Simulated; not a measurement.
**InPt3: reading a single point**

```xyz
4
Lattice="4.0399 -0.0022 0.0183 -0.0022 4.0600 0.0110 0.0183 0.0110 4.0002" Properties=species:S:1:pos:R:3 pbc="T T T"
Pt    2.1120    1.9673    0.1765
Pt    4.0199    2.0089    1.8677
Pt    2.1250    0.0294    2.0025
In    3.7734    3.8493    0.1227
```

Single point with PBE, no spin polarisation. Cutoff 420 eV, PAW datasets, 5×5×5 (shifted by 0.5, 0, 0.5 steps) k mesh, fermi-dirac filling (width 0.1 eV).

(1) What is the formation energy?

(2) Where is the largest force?

(3) Is there a gap?

(4) Describe some of the short contacts.

(5) Give the Bader charges.

Origin: a known structure type with other elements, at an estimated volume, so it need not be a known compound. Caveats: the k mesh is coarse if the cell is a metal; atoms or cell far from equilibrium.

Answers

(1) 0.00 eV an atom against the elements' usual phases (free molecules for gases, crystals otherwise, with no correction for O₂ or N₂), too near zero to call. Relaxing would lower it.

(2) The largest is on In4: 4.74 eV/Å, components (3.49, 1.98, -2.53). It makes 144° with the line to a nearest neighbour, Pt1 at 2.51 Å, pointing away from it.

(3) It is a metal, with about 3.4 states/eV a cell as the mean within 0.25 eV of the Fermi level, mostly Pt d (85 %).

(4) Pt–In at 2.51 Å: least valence density 0.51 e/Å³ and ELF 0.26 there. Pt–Pt at 2.55 Å: least valence density 0.58 e/Å³ and ELF 0.33 there. Both are smooth PAW fields, read partly inside the augmentation spheres.

(5) Bader charges in e: In +1.04, Pt -0.35. In the mean In gives up most and Pt takes most.

Cost: the run behind this (4 atoms in its input) took 58 s of wall time on one thread (processor not recorded). The program was a development build.
